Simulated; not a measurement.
Below is a relaxed structure of Si₇Mo. The cell was found from a proposed guess, not taken from experiment.

The calculation used DFT PBE, scalar-relativistic, plane waves, PAW. Cutoff 420 eV, Γ-centred mesh, Gaussian smearing, no spin polarisation.

```
Si Mo
1.0
     3.28384    0.00000    0.00000
     0.00000    3.28384    0.00000
     0.00000    0.00000   10.56022
Si Mo
7 1
Direct
  0.00000 0.00000 0.25046
  0.50000 0.50000 0.35812
  0.00000 0.00000 0.74954
  0.50000 0.50000 0.64188
  0.50000 0.50000 0.87950
  0.50000 0.50000 0.12050
  0.00000 0.00000 0.50000
  0.00000 0.00000 0.00000
```

The zero of energy is the elements' standard structures at the same level; no fitted shifts are applied.

Question: Find its symmetry and describe it.

Answer: P4/mmm (No. 123). Conventional cell: a = 3.284 Å, c = 10.560 Å. Si on a site of symmetry 4mm is surrounded by 9 Si at 2.59–2.70 Å, 1 Mo at 2.64 Å and 4 Si at 3.28 Å; Si on a second site of symmetry 4mm has 5 Si at 2.51–2.59 Å, 4 Si at 2.76 Å, 1 Si at 3.00 Å and 4 Si at 3.28 Å; around Si on a third site of symmetry 4mm lie 2 Si at 2.51–2.55 Å, 4 Mo at 2.65 Å, 4 Si at 2.70 Å and 4 Si at 3.28 Å; around Mo lie 10 Si at 2.64–2.65 Å and 4 Mo at 3.28 Å; 1 more site not described.

Question: What is its formation energy per atom?

Answer: +0.18 eV/atom. The separate elements lie lower, so it is unstable against them.

Question: Is it a metal?

Answer: Yes, bands cross the Fermi level on the 10×10×4 mesh.

The last run used a 10×10×4 mesh (in the run's order of axes) for its 8-atom cell and Gaussian smearing of 0.10 eV. A later test with randomly moved atoms came back to the same energy, though modes that don't fit the test's cell weren't probed.

Wall times with 8 atoms in the input, where recorded: PBE single point, 10 s; PBE cell relaxation (2 runs), 20 to 64 s each. They ran on one thread of Intel Xeon Platinum 8488C (Sapphire Rapids). Launch command: `dft run input.yaml --threads 1 --pin off --max-ram 2560MiB --backend cpu --events-out ev --progress --plain --runs-dir out`. The times give a sense of scale, and aren't a controlled comparison. The hosts were shared, so the times are rough. The program was a development build.
